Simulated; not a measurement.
Theory: DFT PBE, scalar-relativistic, plane waves, PAW. Cutoff 420 eV, Γ-centred meshes of about 0.25 Å⁻¹ or finer for metals and 0.3 Å⁻¹ for insulators (2π included), Gaussian smearing. No spin polarisation.

These are static total energies at zero pressure.

Two forms of Si2Sb2Te were relaxed alike.

A.

```xyz
10
Lattice="6.1498 -3.6219 0.0000 6.1498 3.6219 0.0000 0.0000 0.0000 6.8653" Properties=species:S:1:pos:R:3 pbc="T T T"
Si   10.2190    1.0859    4.8937
Si    2.0805    1.0859    4.8937
Si   10.2190   -1.0859    1.4610
Si    2.0805   -1.0859    1.4610
Sb    4.3156    2.2169    5.7019
Sb    7.9839    2.2169    5.7019
Sb    7.9839   -2.2169    2.2693
Sb    4.3156   -2.2169    2.2693
Te    6.1498   -1.3586    5.8469
Te    6.1498    1.3586    2.4143
```

B.

```xyz
5
Lattice="2.0347 1.1748 8.5149 -2.0347 1.1748 8.5149 0.0000 -2.3495 8.5149" Properties=species:S:1:pos:R:3 pbc="T T T"
Si    0.0000    0.0000   15.2738
Si    0.0000    0.0000   10.2707
Sb    0.0000    0.0000    5.3751
Sb    0.0000    0.0000   20.1695
Te    0.0000    0.0000    0.0000
```

Question: Which is lower in energy, and by how much?

Answer: A is lower, by 84 meV/atom. A has space group Cmc2_1 (No. 36), 30.6 Å³/atom and no gap on its mesh; B has space group R-3m (No. 166), 24.4 Å³/atom and no gap. Counting all near atoms (for each partner element, those within 1.25 times its shortest distance or 1.15 times the sum of covalent radii, where it is the nearest in units of that sum or under 1.3), A has Si 4, Sb 3, Te 2 and B has Si 6, Sb 6, Te 6. The lower one is the more open, so pressure narrows the difference. Even the lower one lies +0.13 eV/atom against the reference forms of the elements (uncorrected), so neither is stable at this level. Both come from trial cells of a structure search.

These runs have no spin–orbit coupling, which can matter for Sb and Te. With atoms moved at random, A came back. B had no clear such test and can be a saddle point.

Wall times, where recorded: PBE cell relaxation (2 runs, 5 to 10 atoms), 2.1 to 4.4 min each on one thread; PBE phonon run, 16 min on 3 threads. They ran on Intel Xeon 6975P-C (Granite Rapids). Launch command of the longest: `dft run input.yaml --threads 3 --pin off --max-ram 7680MiB --backend cpu --events-out ev --progress --plain --runs-dir out`. The times give a sense of scale, and aren't a controlled comparison. The hosts were shared with other jobs. The program was a development build.
